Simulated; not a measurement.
**ScS: response properties**

Computed with an electronic-structure code (DFT PBE, scalar-relativistic, plane waves, PAW, unless a step's input says otherwise).

## 1. The system as given

Symmetry: Fm-3m, No. 225, cubic system. Conventional cell: a = 5.166 Å, b = 5.166 Å, c = 5.166 Å, α = 90.00°, β = 90.00°, γ = 90.00°. Sc (site symmetry m-3m) is surrounded by 6 S at 2.58 Å. Around S (site symmetry m-3m) lie 6 Sc at 2.58 Å.

Coordinates:

```
CELL_PARAMETERS angstrom
0.00000 2.58300 2.58300
2.58300 0.00000 2.58300
2.58300 2.58300 0.00000
ATOMIC_POSITIONS crystal
Sc 0.50000 0.50000 0.50000
S 0.00000 0.00000 0.00000
```

The structure comes from the Crystallography Open Database.

(A quick probe on a coarse mesh, which set the mesh and smearing, is not shown.)

## 3. Full relaxation

Contents of input.yaml:

```yaml
crystal:
  lattice:
    - [0.0, 2.583, 2.583]
    - [2.583, 0.0, 2.583]
    - [2.583, 2.583, 0.0]
  atoms:
    - { symbol: Sc, position: [0.5, 0.5, 0.5] }
    - { symbol: S, position: [0.0, 0.0, 0.0] }
basis:
  ecutwfc: 240.0
kpoints:
  mp_grid: { grid: [14, 14, 14] }
hamiltonian:
  xc: pbe
scf:
  occupations: { method: gaussian, width: 0.1 }
output:
  forces: true
  stress: true
  eigenvalues: true
  write_density: true
  write_potential: true
  elf: true
  volumetric_format: npy
relax:
  adjacent_minimum: "off"
  f_tol: 0.005
  max_steps: 80
  cell: { stress_tol: 0.05 }
```

Run with:

```
> dft run input.yaml --threads 1 --pin off --max-ram 2560MiB --backend cpu --events-out ev --progress --plain --runs-dir out
```

**Question.** How long does this run take on 1 thread of Arm Neoverse V1, shared host, and how much memory does it need?

About 21 s, with a peak of 0.31 GiB.
